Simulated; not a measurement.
**B₄PdRu₂ under compression: one row to predict**

The structure comes from a proposed guess, relaxed at this level; another structure or a mixture of phases may lie lower.

Computed with DFT PBE, scalar-relativistic, plane waves, PAW. Cutoff 420 eV, Γ-centred 12×12×4 mesh (7-atom cell), Gaussian smearing of 0.10 eV, no spin polarisation.

```yaml
crystal:
  lattice:
    - [2.89408, 0.00000, 0.00000]
    - [-1.44704, 2.50635, 0.00000]
    - [0.00000, 0.00000, 9.60981]
  atoms:
    - { symbol: B, position: [0.33333, 0.66667, 0.54233] }
    - { symbol: B, position: [0.66667, 0.33333, 0.61061] }
    - { symbol: B, position: [0.66667, 0.33333, 0.15319] }
    - { symbol: B, position: [0.33333, 0.66667, 0.23312] }
    - { symbol: Ru, position: [0.66667, 0.33333, 0.38334] }
    - { symbol: Ru, position: [0.33333, 0.66667, 0.01509] }
    - { symbol: Pd, position: [0.00000, 0.00000, 0.76530] }
```

The cell was set to several volumes, with shape and atoms relaxed at each where symmetry leaves them free. Pressure is positive in compression, and energies count from the lowest row. No row has a gap on its mesh.

| row | V (Å³/atom) | P (GPa) | ΔE (meV/atom) |
| --- | --- | --- | --- |
| 1 | 8.763 | 41.06 | 135.3 |
| 2 | 9.062 | 27.96 | 71.2 |
| 3 | 9.360 | ? | ? |
| 4 | 9.659 | 7.70 | 6.9 |
| 5 | 9.958 | -0.01 | 0.0 |
| 6 | 10.257 | -6.35 | 6.1 |
| 7 | 10.555 | -11.47 | 22.9 |
| 8 | 10.954 | -16.43 | 58.0 |

**Question.** Find B = −V·ΔP/ΔV from rows 4 and 6 and from rows 1 and 2, and from the two its slope B′ and its value B0 at zero pressure.

**Answer.** Rows 4 and 6 give −(9.659 + 10.257)/2 × (-6.35 − (7.70))/(10.257 − 9.659) = 234.0 GPa at a mean pressure of 0.68 GPa. Rows 1 and 2 give −(8.763 + 9.062)/2 × (27.96 − (41.06))/(9.062 − 8.763) = 390.5 GPa at a mean pressure of 34.51 GPa. So B′ = (390.5 − 234.0)/(34.51 − (0.68)) = 4.63 and B0 = 234.0 − 4.63 × (0.68) = 230.9 GPa. A third-order Birch–Murnaghan fit to all the energies gives B0 = 229.4 GPa and B′ = 5.4.

**Question.** Estimate the pressure and energy of row 3.

**Answer.** From row 5, V0 = 9.958 × (1 + (-0.01)/230.9) = 9.958 Å³/atom. Murnaghan's form P = (B0/B′)·[(V0/V)^B′ − 1] gives (230.9/4.63) × [(9.958/9.360)^4.63 − 1] = 16.56 GPa; the computed pressure is 16.94 GPa, so the estimate is off by -0.38 GPa. The work of compression from row 4, with the mean of the two pressures, gives ΔE = 6.9 + (16.56 + 7.70)/2 × (9.659 − 9.360)/160.2 × 1000 = 29.5 meV/atom (1 eV/Å³ = 160.2 GPa); the computed value is 29.7 meV/atom.

All volumes keep the k mesh of the relaxed cell. A later test with randomly moved atoms came back to the same energy, though modes that don't fit the test's cell weren't probed.

Wall time of the runs with 7 atoms in the input, where recorded: PBE cell relaxation (2 runs), 24 s to 2.1 min each; PBE fixed-volume relaxation (7 runs), 72 to 89 s each. They ran on one thread of Intel Xeon Platinum 8375C (Ice Lake). Launch command: `dft run input.yaml --threads 1 --pin off --max-ram 2560MiB --backend cpu --events-out ev --progress --plain --runs-dir out`. The times give a sense of scale, and aren't a controlled comparison. The hosts were shared, and the program was a development build.
